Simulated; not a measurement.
# BeBr2

```xyz
3
Lattice="3.5091 0.0000 0.0000 -1.7545 3.0390 0.0000 0.0000 0.0000 6.9953" Properties=species:S:1:pos:R:3 pbc="T T T"
Be    0.0000    0.0000    0.0000
Br    0.0000    2.0260    1.3681
Br    1.7545    1.0130    5.6273
```

Atoms are numbered in the order listed.

The structure comes from a relaxation in the same program, started in the CdI2 type, and has space group P-3m1. Whether it is a known phase or the ground state wasn't checked.

All numbers are computed: DFT, PBE, all-electron LAPW, scalar-relativistic; DFT, PBE, PAW with the program's default frozen-core files, scalar-relativistic; DFT, PBE, all-electron PAW with datasets made for the crystal, scalar-relativistic.

For LAPW: a Γ-centred 13×13×7 k mesh, Fermi–Dirac smearing of 0.08 eV, basis error target 1 meV/atom, no spin polarisation. PAW takes a cutoff of 420 eV at this cell. The crystal-made all-electron datasets (AE datasets) take a cutoff of 180 eV at this cell. The runs share mesh, smearing and spin set-up. Values come from LAPW unless marked.

| Property | Result |
| --- | --- |
| Bader charges (from the PAW run) | Be1 +1.62, Br2 -0.81 e |
| Band gap | 4.30 eV, indirect from the line Γ–M (0.5, 0, 0) to L (0.5, 0, 0.5) |
| Volume per atom | 24.87 Å³ |
| Pressure at this cell | 0.2 kbar |

Field gradients Vzz (crystal-made datasets): what does the calculation give?

Be1 0 (under 0.004), Br2 -6.61 (η = 0.00) in 10²¹ V/m².

Löwdin charges (with 0.37 e of the cell spilling out of the atomic basis, so their sizes and signs hang on that basis): what does the calculation give?

Be1 1.37, Br2 -0.50 e.

Smallest direct gap on the path: what does the calculation give?

4.75 eV.

Cost: 3 timed runs behind this (inputs of 3 atoms) took 10 to 47 s of wall time each, on one thread of Arm Neoverse V2. Launch command: `dft run input.yaml --threads 1 --pin off --max-ram 3072MiB --backend cpu --events-out ev --progress --plain --runs-dir out`. The hosts were shared, and the program was a development build.
